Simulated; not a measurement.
# Levels of theory for ZrSi2N4 (MoSi2N4-type monolayer)

All numbers come from a plane-wave code. The cell comes from a prototype generator: it can be a known phase or a hypothetical one. No magnetic order is allowed.

ZrSi2N4 (MoSi2N4-type monolayer), relaxed with r2SCAN. The sheet's in-plane cell has a = 3.041 Å, b = 3.041 Å (γ = 120.0°), and its outermost atoms lie 6.88 Å apart along the normal. Zr is surrounded by 6 N at 2.15 Å; N is surrounded by 1 Si at 1.74 Å and 3 Zr at 2.15 Å; Si is surrounded by 4 N at 1.74–1.82 Å; N is surrounded by 3 Si at 1.82 Å.

```
Zr N Si
1.0
     3.04085    0.00000    0.00000
    -1.52043    2.63346    0.00000
     0.00000    0.00000   37.85658
Zr N Si
1 4 2
Direct
  0.00000 0.00000 0.34340
  0.33333 0.66667 0.37611
  0.66667 0.33333 0.31069
  0.66667 0.33333 0.43432
  0.33333 0.66667 0.25248
  0.33333 0.66667 0.42206
  0.66667 0.33333 0.26474
```
The sheet repeats along a and b alone.

Relaxed lattice by functional, symmetry kept:
```
functional   k mesh  a (Å)  thickness (Å)
       PBE  12×12×1  3.055           6.94
    r2SCAN  12×12×1  3.041           6.88
```

Band edges at fixed r2SCAN geometry:

| level | k mesh | gap (eV) | kind | edges | least direct gap (eV) | rough cost |
| --- | --- | --- | --- | --- | --- | --- |
| PBE | 12×12×1 | 0.99 | indirect | Γ → M | 1.39 | 22 core-seconds |
| PBE+SOC | 12×12×1 | 0.98 | indirect | Γ → M | 1.38 | 2.6 core-minutes |
| r2SCAN | 12×12×1 | 1.37 | indirect | Γ → M | 1.78 | 40 core-seconds |
| HSE06 | 6×6×1 | 1.99 | indirect | Γ → M | 2.46 | 6 core-minutes |
| PBE0 | 6×6×1 | 2.71 | indirect | Γ → M | 3.17 | 6 core-minutes |

PBE, PBE+SOC: smearing of 0.02 eV; the others have fixed occupations.
Wave cutoffs: 420 eV, 500 eV (r2SCAN).
Costs come from shared machines and give only the order; PBE's includes the band path. The runs had 4 threads of Arm Neoverse V1, on a shared host.

With HSE06 the valence top lies at Γ and the conduction bottom at M, 1.99 eV higher; the smallest vertical gap, at M, is 2.46 eV. Spin-orbit coupling changes the PBE gap by -0.02 eV, to 0.98 eV.

r2SCAN covers 38 % of the step from PBE to HSE06, while HSE06 needs about 8 times r2SCAN's cost (on a coarser mesh). Spin-orbit coupling moves the least or the direct gap by up to 0.02 eV, so it can be left out where a tenth of an eV counts. Among these functionals the gap stays indirect.

Only the levels marked +SOC include spin-orbit coupling.

The meshes of the hybrids are coarse, so their gaps aren't converged to the digits shown.
